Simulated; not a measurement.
Level of theory: DFT PBE, scalar-relativistic, plane waves, PAW. Several structures of Hf4N2O were relaxed, and the powder pattern of one of them was computed from 10° to 70° in 2θ (λ = 1.5406 Å; lines under 1 % are left out).

Cu Kα1 powder pattern (kinematic, no thermal factors).
2θ (°) (relative intensity): 32.50 (18), 33.17 (24), 36.61 (100), 41.26 (2), 47.12 (20), 53.92 (2), 57.98 (20), 61.52 (20), 68.06 (2), 68.45 (20), 69.61 (3), 69.85 (2)

**Question.** Which structure gives it?
A.

```
Hf N O
1.0
     3.28779   -4.45958    0.00000
     3.28779    4.45958    0.00000
     0.00000    0.00000    3.19846
Hf N O
4 2 1
Cartesian
  1.6954 0.0000 1.5992
  4.8801 0.0000 1.5992
  3.2878 -2.1589 0.0000
  3.2878 2.1589 0.0000
  1.6439 2.2298 1.5992
  1.6439 -2.2298 1.5992
  0.0000 0.0000 0.0000
```

B.

```
Hf N O
1.0
     4.58779    0.00000    0.00000
     0.00000    4.58779    0.00000
     0.00000    0.00000    4.46188
Hf N O
4 2 1
Direct
  0.00000 0.00000 0.00000
  0.50000 0.50000 0.00000
  0.00000 0.50000 0.50000
  0.50000 0.00000 0.50000
  0.00000 0.50000 0.00000
  0.50000 0.00000 0.00000
  0.00000 0.00000 0.50000
```

C.

```
Hf N O
1.0
    -2.28615    2.28615    4.47346
     2.28615   -2.28615    4.47346
     2.28615    2.28615   -4.47346
Hf N O
4 2 1
Direct
  0.74209 0.74209 0.00000
  0.25791 0.25791 0.00000
  0.50000 0.00000 0.50000
  0.00000 0.50000 0.50000
  0.25000 0.75000 0.50000
  0.75000 0.25000 0.50000
  0.00000 0.00000 0.00000
```

D.

```
Hf N O
1.0
     3.17878    0.00000    0.00000
    -1.58939    2.75291    0.00000
     0.00000    0.00000   10.79582
Hf N O
4 2 1
Cartesian
  1.5894 0.9176 9.3157
  1.5894 0.9176 4.1129
  0.0000 1.8353 1.4802
  0.0000 1.8353 6.6829
  0.0000 0.0000 8.0168
  0.0000 0.0000 2.7790
  0.0000 0.0000 0.0000
```

**Answer.** D. Its strongest line, at 2θ = 36.61°, has d = λ/(2 sin θ) = 2.452 Å and is the (1 0 2) reflection of the conventional P-3m1 cell with a = 3.179 Å, c = 10.796 Å. The others have their strongest lines at 33.8° (A); 34.1° (B); 34.2° (C).

The cells needn't be stable.
